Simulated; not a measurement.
# How well defined is a computed U? AcBr$_{3}$ by linear response

Space group P6_3/m (No. 176). a = 8.064 Å, b = 8.064 Å, c = 4.697 Å, α = 90.00°, β = 90.00°, γ = 120.00°
| atom | site | symmetry | x | y | z |
| --- | --- | --- | --- | --- | --- |
| Ac | 2c | -6.. | 0.3333 | 0.6667 | 0.2500 |
| Br | 6h | m.. | 0.3818 | 0.2962 | 0.2500 |

Plane waves and PAW, scalar-relativistic (no spin–orbit coupling), 4×4×4 k-mesh, space group P6_3/m; spin: none. U acts on the Ac 5f shell and is computed by perturbation theory on the q mesh given, once or until it repeats.

(1) What U results, and how much does the protocol matter?

## Answers

(1) 
```json
{"functional": "PBE", "mode": "one shot", "start": "U = 0", "q mesh": "1×1×2", "projectors": "all electron orthogonalised atomic", "cutoff (eV)": "600", "U (eV)": "Ac 5f: 0.91", "occupation in the last response cycle": "0.53", "gap with U": "4.09 eV"}
{"functional": "PBE", "mode": "self-consistent", "start": "U = 0", "q mesh": "1×1×2", "projectors": "all electron orthogonalised atomic", "cutoff (eV)": "600", "U (eV)": "Ac 5f: 0.84", "occupation in the last response cycle": "0.50", "gap with U": "4.09 eV"}
{"functional": "PBE", "mode": "one shot", "start": "U = 0", "q mesh": "1×1×1", "projectors": "all electron orthogonalised atomic", "cutoff (eV)": "600", "U (eV)": "Ac 5f: 0.88", "occupation in the last response cycle": "0.53", "gap with U": "4.09 eV"}
{"functional": "PBEsol", "mode": "self-consistent", "start": "U = 0", "q mesh": "1×1×2", "projectors": "all electron orthogonalised atomic", "cutoff (eV)": "600", "U (eV)": "Ac 5f: 0.83", "occupation in the last response cycle": "0.50", "gap with U": "3.97 eV"}
{"functional": "PBE", "mode": "one shot", "start": "U = 0", "q mesh": "1×1×2", "projectors": "orthogonalised atomic", "cutoff (eV)": "600", "U (eV)": "Ac 5f: 0.85", "occupation in the last response cycle": "0.57", "gap with U": "4.09 eV"}
```

U is the difference of the inverse responses of the shell's occupation to a shift of its level, χ0⁻¹ − χ⁻¹. For the run that gives 0.85 eV: 1/(-0.1116) − 1/(-0.1019) = -8.96 + 9.81 = 0.85 eV. χ0 is the response at fixed potentials; the self-consistent χ is smaller in size, because the electrons' repulsion opposes the change. With all else alike, changing the q mesh from 1×1×2 to 1×1×1 moves U by -0.03 eV; changing the projectors from all electron orthogonalised atomic to orthogonalised atomic moves U by -0.06 eV; changing the functional from PBE to PBEsol moves U by -0.01 eV; changing the mode from one shot to self-consistent moves U by -0.07 eV.

Caveats: a shell that carries U holds about half an electron or less, so its U is sensitive to the projectors and mainly moves empty levels; the cell was built from a structure type's sites at the measured volume.

The computed U stays between 0.83 and 0.91 eV, so none of the protocol changes tested alters the picture of a weak correction. Ac³⁺ has a formally empty 5f shell, and the occupation of about half an electron probably reflects Br 4p density mixed into, or overlapping, the 5f projectors rather than a localised f electron. The shell can therefore respond only through hybridisation across a wide gap. Both inverse responses are then large and nearly cancel, so a small relative error in either one would matter as much as the choice of protocol. Self-consistency lowers U and the occupation together, as expected if U raises the empty 5f levels and weakens their mixing with Br 4p.

The PBE gap stays at 4.09 eV throughout, which suggests a conduction-band edge with little 5f character, probably mainly Ac 6d. The smaller PBEsol gap comes with almost the same U, so it reflects the functional itself. These values give no guide to U in actinides with occupied, localised 5f states.

Timing: 5 timed runs behind this (inputs of 8 atoms) needed 28 to 94 s of wall time each (median 39 s), on 8 threads of Arm Neoverse V1. Launch command: `dft run input.yaml --threads 8 --pin off --max-ram 12288MiB --backend cpu --events-out ev --progress --plain --runs-dir out`. The hosts were shared with other jobs. The program was a development build.
